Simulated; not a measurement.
**LaOF (PbFCl-type structure)**

Computed with an electronic-structure code (plane waves, PAW, 420 eV cutoff): PBE with spin–orbit coupling, two-component spinors, 6×6×4 k-mesh, Gaussian smearing of 0.05 eV; PAW files: the program's generated set soft_2.

```
CELL_PARAMETERS angstrom
4.04029 0.00000 0.00000
0.00000 4.04029 0.00000
0.00000 0.00000 6.01846
ATOMIC_POSITIONS crystal
La 0.50000 0.00000 0.20514
La 0.00000 0.50000 0.79486
O 0.00000 0.00000 0.00000
O 0.50000 0.50000 0.00000
F 0.50000 0.00000 0.60795
F 0.00000 0.50000 0.39205
```

The Crystallography Open Database holds a cell of this formula and space group, from which this one stands far in volume, proportions or bonds. The database's entry of this formula in the relaxed cell's space group, P4/nmm, has axes of 4.085 × 4.085 × 5.830 Å and 16.21 Å³/atom (2015), the relaxed one 4.040 × 4.040 × 6.018 Å and 16.37.

The run above is the reference. The same cell was run again with other input settings; several of them aren't fit for production, so the rows show the settings' effect and aren't properties of the material.

```tsv
keys changed	outcome	ΔE (meV/atom)	P (GPa)	gap on the mesh (eV)	cell moment (μB)	largest force component (eV/Å)	SCF iterations	rough core-seconds	new warnings
none (reference)	converged	0.0	0.0	4.43	0.00 (no moment typed)	0.010	–	–	–
hamiltonian.hubbard: {"sites": [{"species": "La", "l": "f", "u_eff": 5.0}], "double_counting": "amf"}; scf.lower_state_search: "standard"	converged	–	0.0	4.40	0.00 (no moment typed)	0.012	12	150	–
hamiltonian.hubbard: {"sites": [{"species": "La", "l": "f", "u_eff": 1.0}], "double_counting": "amf"}	converged	–	0.0	4.42	0.00 (no moment typed)	0.010	12	160	–
scf.convergence.dr2_threshold: 1e-05	converged	0.0	0.0	4.43	0.00 (no moment typed)	0.009	11	100	force scf threshold loose; stress scf threshold loose
scf.occupations.method: "gaussian" → "cold"; scf.occupations.width: 0.05 → 0.2; hamiltonian.dispersion: "d3bjatm"; scf.lower_state_search: "standard"	converged	–	-1.7	4.43	0.00 (no moment typed)	0.007	12	80	–
hamiltonian.xc: "pbe" → "rpbe"	converged	–	3.3	4.52	0.00 (no moment typed)	0.018	12	100	–
scf.eigensolver.kind: "davidson"	converged	0.0	0.0	4.43	0.00 (no moment typed)	0.010	14	160	–
```

ΔE is the energy with the smearing extrapolated to zero. It is left out where the change alters the Hamiltonian or the spin treatment. The varied runs start from atomic densities (corrected by the program's trained start where that serves), with the default search for lower states unless a row changes it.

Problem. What happens with these changes: hamiltonian.hubbard: {"sites": [{"species": "La", "l": "f", "u_eff": 2.0}], "double_counting": "fll"}?

Solution. outcome converged, P (GPa) 0.8, gap on the mesh (eV) 4.70, cell moment (μB) 0.00 (no moment typed), largest force component (eV/Å) 0.033, SCF iterations 11, rough core-seconds 150.

Changing scf.eigensolver.kind only steers the path to self-consistency, so the energy stays within 0.5 meV/atom.

The pair part of a dispersion correction pulls inward (a three-body part mostly pushes out), and in metals and ionic crystals with large ions it often overbinds.

2 further runs (cut off, refused for memory, with changed atoms or starts, or in doubt) are left out.

Of the reference: Semilocal functionals underestimate band gaps, commonly by a third or more.

Hardware for the timed runs behind this: 4 threads of Arm Neoverse V1. The hosts were shared with other jobs. The program was a development build.
